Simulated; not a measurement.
SrZrO3 built on the cubic perovskite prototype, relaxed with r2SCAN, was run in a plane-wave code under altered settings. All numbers are computed, without spin polarisation but where a row says otherwise.

```
Sr Zr O
1.0
     4.14767    0.00000    0.00000
     0.00000    4.14767    0.00000
     0.00000    0.00000    4.14767
Sr Zr O
1 1 3
Cartesian
  0.0000 0.0000 0.0000
  2.0738 2.0738 2.0738
  2.0738 2.0738 0.0000
  2.0738 0.0000 2.0738
  0.0000 2.0738 2.0738
```

The base run's other keys:
```yaml
kpoints:
  mp_grid: { grid: [4, 4, 4] }
hamiltonian:
  xc: hse06
scf:
  occupations: { method: fixed }
  n_extra_bands: 5
```

It takes 13 iterations with 1365 plane waves at 420 eV and 10 k points, and leaves a mean stress of -1.26 GPa. The gap over this mesh is 4.861 eV. It ran on 4 threads of Arm Neoverse N1, on a shared host.

Outcomes, with energy and stress as changes against the base:
```tsv
setting	outcome	ΔF (meV/atom)	Δ mean stress (GPa)	gap on the mesh (eV)	iterations	wall time
PBE hybrid, exx coeff 0.2, unscreened	converged	–	+0.8	5.151	12	19 s
PBE hybrid, exx coeff 1.5, unscreened	refused	–	–	–	–	0.04 s
scf.occupations: fermi_dirac 0.05	converged	0.0	0.0	4.861	13	20 s
```
A dash marks a value that wasn't obtained or can't be compared. Stress is positive in compression. The base took 20 s.

- PBE hybrid, exx coeff 0.2, unscreened. That is 20 % exact exchange, at all ranges, against HSE06's 25 % screened at 0.208 1/Å. The mean stress moves by +0.8 GPa and the gap on the mesh by +0.290 eV (to 5.151). Totals of different functionals aren't comparable.
- PBE hybrid, exx coeff 1.5, unscreened. It is rejected at once. Error: invalid value for `hamiltonian.xc.exx.coeff`: must be finite and in (0, 1]; got 1.5

Within 1 meV an atom, 0.1 GPa and 0.005 eV of the base stay: scf.occupations: fermi_dirac 0.05.

The stress of a hybrid is loosely converged in these runs.

The meshes of the hybrids are coarse, so their gaps aren't converged to the digits shown.
